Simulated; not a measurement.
Theory: DFT PBE, scalar-relativistic, plane waves, PAW. Cutoff 420 eV, Γ-centred meshes of about 0.25 Å⁻¹ or finer for metals and 0.3 Å⁻¹ for insulators (2π included), Gaussian smearing. No spin polarisation.

Temperature and zero-point effects are left out.

Two forms of Mg2CdO3 were relaxed alike.

A.

```xyz
6
Lattice="3.1184 0.0000 0.0000 -1.5592 2.7006 0.0000 0.0000 0.0000 7.7865" Properties=species:S:1:pos:R:3 pbc="T T T"
Mg    0.0000    1.8004    2.6764
Mg    1.5592    0.9002    5.1101
Cd    0.0000    0.0000    0.0000
O     1.5592    0.9002    1.5181
O     0.0000    1.8004    6.2683
O     0.0000    0.0000    3.8932
```

B.

```xyz
12
Lattice="5.1376 -2.9557 0.0000 5.1376 2.9557 0.0000 0.0000 0.0000 5.3501" Properties=species:S:1:pos:R:3 pbc="T T T"
Mg    6.8889   -0.9711    2.6881
Mg    3.3863    0.9711    0.0130
Mg    6.8889    0.9711    0.0130
Mg    3.3863   -0.9711    2.6881
Cd    5.1376    1.9177    2.6283
Cd    5.1376   -1.9177    5.3033
O     7.0089    0.8935    2.0058
O     3.2663    0.8935    2.0058
O     5.1376    1.8000    4.8999
O     7.0089   -0.8935    4.6809
O     3.2663   -0.8935    4.6809
O     5.1376   -1.8000    2.2248
```

Problem. Which would you expect to be lower, and how large is the difference?

Solution. B is lower, by 8 meV/atom. A has Mg and Cd ordered on rock salt sites, space group P-3m1 (No. 164), 10.9 Å³/atom and a gap of 1.95 eV on its mesh; B has Mg and Cd ordered on wurtzite sites, space group Cmc2_1 (No. 36), 13.5 Å³/atom and a gap of 1.89 eV. Counting O atoms around Cd and Mg (those within 1.25 times the shortest such distance or 1.15 times the sum of covalent radii, 1.27 where that leaves under three), A has Mg 6, Cd 6 and B has Mg 4, Cd 4. The lower one is the more open, so pressure narrows the difference. Both come from trial cells of a structure search.

Kohn–Sham gaps at this level usually fall short of measured ones. With atoms moved at random, A and B came back.

Wall time of the runs, where recorded: PBE cell relaxation (2 runs, 6 to 12 atoms), 49 s to 3.7 min each on one thread; PBE phonon run, 16 min on 3 threads. They ran on Arm Neoverse V2. Launch command of the longest: `dft run input.yaml --threads 3 --pin off --max-ram 7680MiB --backend cpu --events-out ev --progress --plain --runs-dir out`. The times give a sense of scale, and aren't a controlled comparison. The hosts were shared with other jobs. The program was a development build.
